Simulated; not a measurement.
The calculation used DFT PBE, scalar-relativistic, plane waves, PAW. Settings: cutoff 420 eV, Γ-centred meshes spaced at most about 0.3 Å⁻¹, and about 0.25 Å⁻¹ or finer for metals (2π included), Gaussian smearing. No spin polarisation.

These are static total energies at zero pressure.

Two forms of Si5C were relaxed alike.

1.

```
CELL_PARAMETERS angstrom
3.14731 0.00000 0.00000
-1.57366 2.72565 0.00000
0.00000 0.00000 14.26121
ATOMIC_POSITIONS crystal
Si 0.33333 0.66667 0.58202
Si 0.33333 0.66667 0.00000
Si 0.33333 0.66667 0.41798
Si 0.66667 0.33333 0.69140
Si 0.66667 0.33333 0.30860
C 0.66667 0.33333 0.00000
```

2.

```
CELL_PARAMETERS angstrom
2.47477 -5.70389 0.00000
2.47477 5.70389 0.00000
0.00000 0.00000 2.83484
ATOMIC_POSITIONS crystal
Si 0.80318 0.19682 0.00000
Si 0.38456 0.61544 0.50000
Si 0.61544 0.38456 0.50000
Si 0.00000 0.00000 0.50000
Si 0.19682 0.80318 0.00000
C 0.50000 0.50000 0.00000
```

Question: Which is lower in energy, and by how much?

Answer: Cell 1 is lower, by 162 meV/atom. Cell 1 has space group P-6m2 (No. 187), 20.4 Å³/atom and no gap on its mesh; cell 2 has space group Cmmm (No. 65), 13.3 Å³/atom and no gap. Counting Si atoms around C (those within 1.25 times the shortest such distance or 1.15 times the sum of covalent radii, 1.27 where that leaves under three), cell 1 has C 3 and cell 2 has C 4. Cell 1 holds Si–Si nets (shortest 2.34 Å); in cell 2 the shortest Si–Si distance is 2.57 Å, near bonding range too. Even the lower one lies +0.57 eV/atom against the reference forms of the elements (uncorrected), so neither is stable at this level. Both come from invented guesses. The lowest form computed isn't among them: it has space group P2_1 (No. 4), 15.2 Å³/atom and lies 159 meV/atom below the best shown.

No dispersion correction is applied, so the spacing and binding between layers, chains or molecules are poorly described (P-6m2), and this can change margins and order among such cells. Cells relaxed within their symmetry can be saddle points. Some structure types and database cells were kept out of the candidates from the start, so a known form may be missing.
